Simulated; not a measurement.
## H started in the widest void in zincblende BAs, 65 atoms, charge −1

These are results of an electronic-structure code, DFT, PBEsol, PAW, plane waves, not measurements.

Command:

```sh
dft run in.yaml --threads 8 --pin off --max-ram 118750MiB --runs-dir r --events-out ev --progress --plain --backend cuda --devices 0, --max-vram 170GiB
```

The input less its lattice and atoms:

```yaml
crystal:
  symmetry: { detect: false }
kpoints:
  mp_grid: { grid: [1, 1, 1], shift: [0.25, 0.25, 0.25] }
hamiltonian:
  xc: pbesol
total_charge: -1
scf:
  occupations: { method: fermi_dirac, width: 0.01 }
relax:
  f_tol: 0.03
  max_steps: 80
  escape_saddle: false
  adjacent_minimum: "off"
output:
  forces: true
  eigenvalues: true
  populations: true
  charged_corrections: { epsilon: 9.8 }
```

Start:

```xyz
65
Lattice="9.5358 0.0000 0.0000 0.0000 9.5358 0.0000 0.0000 0.0000 9.5358" Properties=species:S:1:pos:R:3 pbc="T T T"
B     9.5211    0.0091    9.5358
B     0.0103    0.0083    4.8091
B     9.5346    4.7771    9.5033
B     0.0287    4.7652    4.7614
B     4.7701    0.0190    0.0389
B     4.8214    9.4985    4.7815
B     4.7945    4.7985    9.5275
B     4.7571    4.7954    4.8207
B     2.3931    2.3875    9.5307
B     2.4058    2.3949    4.8004
B     2.3890    7.1691    9.5068
B     2.3782    7.1524    4.8007
B     7.1643    2.4065    9.5109
B     7.1206    2.4078    4.7805
B     7.1585    7.1532    0.0318
B     7.1891    7.1516    4.7663
B     2.4235    9.4911    2.3815
B     2.4003    9.5221    7.1546
B     2.3749    4.7451    2.3873
B     2.3850    4.7628    7.1603
B     7.1554    0.0231    2.4328
B     7.1692    9.5294    7.0965
B     7.1570    4.7680    2.3979
B     7.1461    4.7397    7.1623
B     0.0005    2.3736    2.4038
B     9.5223    2.4029    7.1496
B     9.5117    7.1347    2.3912
B     9.5207    7.1779    7.1500
B     4.7621    2.3986    2.3449
B     4.7628    2.3877    7.1628
B     4.7741    7.1434    2.3716
B     4.7763    7.1775    7.1257
As    1.1909    1.2012    1.1894
As    1.1755    1.1986    5.9647
As    1.2226    5.9395    1.1697
As    1.1883    5.9540    5.9598
As    5.9496    1.1959    1.1999
As    5.9562    1.2232    5.9325
As    5.9771    5.9669    1.1747
As    5.9629    5.9319    5.9622
As    3.5642    3.5493    1.2152
As    3.6059    3.5616    5.9547
As    3.5916    8.3102    1.1891
As    3.5190    8.3530    5.9757
As    8.3493    3.5594    1.1836
As    8.3382    3.5614    5.9775
As    8.3780    8.3174    1.2113
As    8.3266    8.2785    5.9874
As    3.5806    1.1861    3.5563
As    3.5852    1.1919    8.3127
As    3.5464    5.9378    3.5693
As    3.5746    5.9328    8.3064
As    8.3344    1.1907    3.5679
As    8.3616    1.1945    8.3466
As    8.3581    5.9693    3.6043
As    8.3689    5.9489    8.3477
As    1.2242    3.5613    3.5563
As    1.1887    3.5646    8.3352
As    1.1937    8.3485    3.5916
As    1.2144    8.3228    8.3259
As    5.9655    3.5700    3.6246
As    5.9714    3.5864    8.3730
As    5.9517    8.3349    3.5795
As    5.9755    8.3557    8.3318
H     4.7578    4.7987    7.1292
```

Steps:

```
 step  energy less the first (eV)  largest force component (eV/Å)
start                       0.000                           1.544
    1                      -0.749                           0.459
    2                      -0.890                           0.085
    3                      -0.895                           0.029
```

A structure on the way, about -0.75 eV from the start:

```
B As H
1.0
     9.53576    0.00000    0.00000
     0.00000    9.53576    0.00000
     0.00000    0.00000    9.53576
B As H
32 32 1
Direct
  0.99915 0.00007 0.99964
  0.00255 0.00126 0.49998
  0.99965 0.50034 0.00022
  0.99942 0.50246 0.49945
  0.50025 0.00028 0.00209
  0.50246 0.99999 0.49847
  0.50256 0.49855 0.00102
  0.50107 0.49849 0.49840
  0.24979 0.25134 0.00035
  0.25265 0.25324 0.50175
  0.24935 0.74840 0.99877
  0.25126 0.75055 0.50088
  0.74948 0.25026 0.99808
  0.74808 0.25033 0.49983
  0.74895 0.74798 0.00117
  0.75203 0.74823 0.50091
  0.25099 0.99901 0.25018
  0.25136 0.99754 0.74936
  0.24959 0.49928 0.25118
  0.24691 0.50135 0.75168
  0.74982 0.00142 0.25204
  0.75170 0.99718 0.75057
  0.75119 0.50040 0.24921
  0.75168 0.49789 0.74872
  0.00102 0.24957 0.25025
  0.00086 0.24854 0.74999
  0.99792 0.75152 0.24909
  0.99844 0.75194 0.74974
  0.49906 0.24844 0.24806
  0.49944 0.24490 0.74954
  0.50020 0.75265 0.24887
  0.49941 0.75132 0.75030
  0.12528 0.12419 0.12410
  0.12656 0.12516 0.62405
  0.12489 0.62498 0.12595
  0.12432 0.62613 0.62467
  0.62495 0.12488 0.12448
  0.62773 0.12227 0.62495
  0.62417 0.62498 0.12585
  0.62128 0.62112 0.62684
  0.37593 0.37453 0.12726
  0.37786 0.37786 0.62872
  0.37373 0.87487 0.12429
  0.37620 0.87610 0.62458
  0.87471 0.37375 0.12469
  0.87706 0.37305 0.62533
  0.87405 0.87462 0.12433
  0.87549 0.87438 0.62468
  0.37452 0.12467 0.37458
  0.37439 0.12335 0.87551
  0.37655 0.62498 0.37402
  0.37822 0.62026 0.87319
  0.87484 0.12497 0.37417
  0.87559 0.12462 0.87585
  0.87526 0.62714 0.37392
  0.87665 0.62376 0.87562
  0.12467 0.37644 0.37583
  0.12346 0.37557 0.87523
  0.12609 0.87480 0.37493
  0.12588 0.87392 0.87571
  0.62712 0.37411 0.37286
  0.62453 0.37484 0.87236
  0.62659 0.87474 0.37695
  0.62428 0.87467 0.87597
  0.50814 0.50448 0.76102
```

End:

```
B As H
1.0
     9.53576    0.00000    0.00000
     0.00000    9.53576    0.00000
     0.00000    0.00000    9.53576
B As H
32 32 1
Direct
  0.00043 0.99969 0.99959
  0.00055 0.99987 0.50067
  0.99999 0.49955 0.00061
  0.00048 0.49980 0.49940
  0.50023 0.99934 0.00066
  0.50047 0.99974 0.49941
  0.49985 0.49903 0.00237
  0.50062 0.49992 0.49686
  0.25051 0.24991 0.00016
  0.25170 0.25099 0.50143
  0.24949 0.74884 0.99934
  0.25054 0.74970 0.50034
  0.74967 0.24874 0.99938
  0.75038 0.24987 0.50032
  0.74981 0.74913 0.99962
  0.74970 0.74896 0.49917
  0.25091 0.99977 0.25027
  0.24973 0.99964 0.75017
  0.24969 0.49974 0.25020
  0.24700 0.49984 0.75033
  0.74995 0.99968 0.25013
  0.75091 0.99928 0.74995
  0.75089 0.49950 0.24984
  0.75250 0.49907 0.74952
  0.00047 0.25027 0.25025
  0.00039 0.24899 0.75011
  0.00031 0.74922 0.25002
  0.99993 0.75028 0.74992
  0.50032 0.24898 0.25007
  0.50048 0.24638 0.75029
  0.50014 0.75026 0.24971
  0.49978 0.75186 0.74943
  0.12561 0.12496 0.12544
  0.12611 0.12538 0.62550
  0.12553 0.62521 0.12497
  0.12457 0.62519 0.62560
  0.62591 0.12479 0.12498
  0.62581 0.12390 0.62560
  0.62523 0.62458 0.12572
  0.62316 0.62243 0.62693
  0.37552 0.37492 0.12659
  0.37827 0.37763 0.62802
  0.37515 0.87442 0.12484
  0.37558 0.87618 0.62526
  0.87511 0.37453 0.12486
  0.87684 0.37492 0.62521
  0.87537 0.87473 0.12506
  0.87513 0.87449 0.62489
  0.37573 0.12536 0.37579
  0.37577 0.12393 0.87559
  0.37578 0.62518 0.37436
  0.37741 0.62218 0.87264
  0.87563 0.12498 0.37540
  0.87526 0.12479 0.87562
  0.87523 0.62522 0.37520
  0.87585 0.62461 0.87497
  0.12607 0.37500 0.37583
  0.12452 0.37510 0.87560
  0.12560 0.87489 0.37535
  0.12552 0.87446 0.87562
  0.62579 0.37508 0.37436
  0.62305 0.37652 0.87277
  0.62591 0.87451 0.37520
  0.62522 0.87519 0.87496
  0.50414 0.50378 0.75396
```

Self-consistency was reached.

Time: 3.5 s of wall time on one NVIDIA GB200 with 8 processor threads, on a host shared with other runs; peak host memory 1.8 GiB.

(1) How much energy did the relaxation gain, and which atom moved most?

Results:

(1) 0.89 eV in 3 steps, from a start with small random displacements (neighbours that lie too close to an added atom are first pushed off); atom 8 (B) moved 0.09 Å, the median atom 0.03 Å (drift of the whole cell removed).
